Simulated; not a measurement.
Theory: DFT PBE, scalar-relativistic, plane waves, PAW. All cells share a 420 eV cutoff and Γ-centred k meshes spaced at most about 0.3 Å⁻¹ (about 0.25 or finer for metals, 2π included). No spin polarisation.

Each guess is relaxed in cell and atoms at zero pressure, on a coarse mesh first where it starts far from rest and then on a converged one. The steps can't lower the symmetry of the start, but it can rise. Energies are static (0 K, no zero-point motion).

Two unrelaxed guesses for Y3F:

Guess 1.

Space group Pm-3m (No. 221). a = 4.644 Å, b = 4.644 Å, c = 4.644 Å, α = 90.00°, β = 90.00°, γ = 90.00°
```
atom  site  symmetry       x       y       z
   Y    3c    4/mm.m  0.0000  0.5000  0.5000
   F    1a      m-3m  0.0000  0.0000  0.0000
```

Guess 2.

Space group P6/mmm (No. 191). a = 3.377 Å, b = 3.377 Å, c = 6.066 Å, α = 90.00°, β = 90.00°, γ = 120.00°
| atom | site | symmetry | x | y | z |
| --- | --- | --- | --- | --- | --- |
| Y | 3f | mmm | 0.5000 | 0.0000 | 0.0000 |
| F | 1a | 6/mmm | 0.0000 | 0.0000 | 0.0000 |

Question: Do they relax into the same structure? If not, which is lower?

Answer: No. Guess 1 ends lower, by 63 meV/atom. Guess 1: Pm-3m at 25.0 Å³/atom → Pm-3m at 28.0 Å³/atom; Guess 2: P6/mmm at 15.0 Å³/atom → P6/mmm at 28.6 Å³/atom. Counting Y atoms around F (those within 1.25 times the shortest such distance or 1.15 times the sum of covalent radii; the shortest distance is added where it is long for a bond), the end of guess 1 has F 12 from 3.4 Å and the end of guess 2 has F 6 from 3.1 Å. End of guess 1. Conventional cell: a = 4.818 Å. Y is surrounded by 4 F at 3.41 Å and 8 Y at 3.41 Å; F is surrounded by 12 Y at 3.41 Å. End of guess 2. Conventional cell: a = 6.267 Å, c = 3.362 Å. Y is surrounded by 2 F at 3.13 Å, 4 Y at 3.13 Å and 2 Y at 3.36 Å; F has 6 Y at 3.13 Å and 2 F at 3.36 Å.

Ends held by symmetry can be saddle points. Neither end is the lowest form computed: that has space group P4/mmm (No. 123) and lies 263 meV/atom below the better end. Some structure types and database cells were kept out of the candidates from the start, so a known form may be missing.
